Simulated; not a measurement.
The computed numbers are results of HSE06, scalar-relativistic (no spin polarisation) in a plane-wave PAW code at 420 eV, 6×6×4 k-mesh, Gaussian smearing of 0.05 eV; PAW files: the program's generated set soft_2.

A crystal of composition XSiS, relaxed at this level of theory, gives this pattern between 10° and 80°.

Cu Kα1 powder pattern (kinematic, no thermal factors).
2θ (°) (relative intensity): 10.98 (2), 22.07 (32), 27.46 (100), 33.37 (24), 33.66 (1), 35.78 (50), 37.54 (38), 42.20 (81), 42.44 (90), 45.01 (8), 49.73 (3), 51.51 (43), 52.22 (8), 56.69 (10), 58.79 (1), 59.35 (24), 62.77 (14), 63.40 (17), 68.70 (37), 69.31 (5), 70.77 (9), 75.74 (11), 75.83 (13), 76.41 (5)

**Question.** Which lattice and cell does the pattern come from?

**Answer.** Tetragonal, space group P4/nmm (No. 129), a = 3.546 Å, b = 3.546 Å, c = 8.050 Å, α = 90.00°, β = 90.00°, γ = 90.00°. The line positions fix the lattice at most, not the space group, and lines under 1 % of the strongest aren't listed; this is the group of the computed cell.

The calculation on XSiS, where X is one element, gave:

| Property | Result |
| --- | --- |
| Band gap | zero (semimetal) |
| Density of states at the Fermi level | about 0.0004 states/(eV·atom) (so small a value isn't resolved on this mesh) |
| Bulk modulus (Birch–Murnaghan) | 139 GPa |
| Pressure derivative B0′ | 5.0 |

Sites: X on 2c, Si on 2a, S on 2c.

**Question.** Which element is X?
A. Mo
B. Zr
C. Sr
D. Nb

**Answer.** B. X is Zr, so the compound is ZrSiS.

The start was a prototype's sites filled with these elements; the Crystallography Open Database holds the compound in this structure.

Pressures of hybrids are less tightly converged. For a metal under a hybrid functional this mesh is coarse.

Wall-clock times with 6 atoms in the input, where recorded: HSE06 fixed-volume relaxation (4 runs), 1.7 to 2.5 min each; HSE06 single point, 5.2 min. They ran on 8 threads of Intel Xeon Platinum 8488C (Sapphire Rapids). Launch command: `dft run input.yaml --threads 8 --pin off --max-ram 14336MiB --backend cpu --events-out ev --progress --plain --runs-dir out`. Each time covers all that its run computed. The hosts were shared, so the times are rough. The program was a development build.
